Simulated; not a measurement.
Method: DFT PBE, scalar-relativistic, plane waves, PAW. Settings: cutoff 420 eV, Γ-centred meshes spaced at most about 0.3 Å⁻¹, and about 0.25 Å⁻¹ or finer for metals (2π included), Gaussian smearing. No spin polarisation.

All energies are static (0 K, no zero-point motion).

Task: Order these relaxed structures of Ti2Si3 by energy, lowest first, with the energy over the lowest of them.
A.

```cif
data_structure
_symmetry_space_group_name_H-M 'R-3m:H'
_symmetry_Int_Tables_number 166
_cell_length_a 4.0406
_cell_length_b 4.0406
_cell_length_c 16.3267
_cell_angle_alpha 90.000
_cell_angle_beta 90.000
_cell_angle_gamma 120.000
_cell_volume 230.85
loop_
_atom_site_label
_atom_site_type_symbol
_atom_site_symmetry_multiplicity
_atom_site_Wyckoff_symbol
_atom_site_fract_x
_atom_site_fract_y
_atom_site_fract_z
_atom_site_occupancy
Ti1 Ti 6 c 0.33333 0.66667 0.07521 1
Si1 Si 3 a 0.00000 0.00000 0.00000 1
Si2 Si 6 c 0.00000 0.00000 0.16107 1
```

B.

```cif
data_structure
_symmetry_space_group_name_H-M 'Pn-3m:1'
_symmetry_Int_Tables_number 224
_cell_length_a 5.8624
_cell_length_b 5.8624
_cell_length_c 5.8624
_cell_angle_alpha 90.000
_cell_angle_beta 90.000
_cell_angle_gamma 90.000
_cell_volume 201.48
loop_
_atom_site_label
_atom_site_type_symbol
_atom_site_symmetry_multiplicity
_atom_site_Wyckoff_symbol
_atom_site_fract_x
_atom_site_fract_y
_atom_site_fract_z
_atom_site_occupancy
Ti1 Ti 4 b 0.25000 0.25000 0.25000 1
Si1 Si 6 d 0.00000 0.50000 0.50000 1
```

Result: A (0 meV/atom), B (565 meV/atom). Forms: A R-3m; B Pn-3m. Counting Si atoms around Ti (those within 1.25 times the shortest such distance or 1.15 times the sum of covalent radii, 1.27 where that leaves under three): A has Ti 9; B has Ti 6. A holds Si–Si nets (shortest 2.34 Å); in B the shortest Si–Si distance is 2.93 Å. Both come from invented guesses. The lowest form computed isn't among them: it has the La2O3 (A sesquioxide) type, space group P-3m1 (No. 164), 16.3 Å³/atom and lies 196 meV/atom below the best shown.

Cells relaxed within their symmetry can be saddle points. Some structure types and database cells were kept out of the candidates from the start, so a known form may be missing.
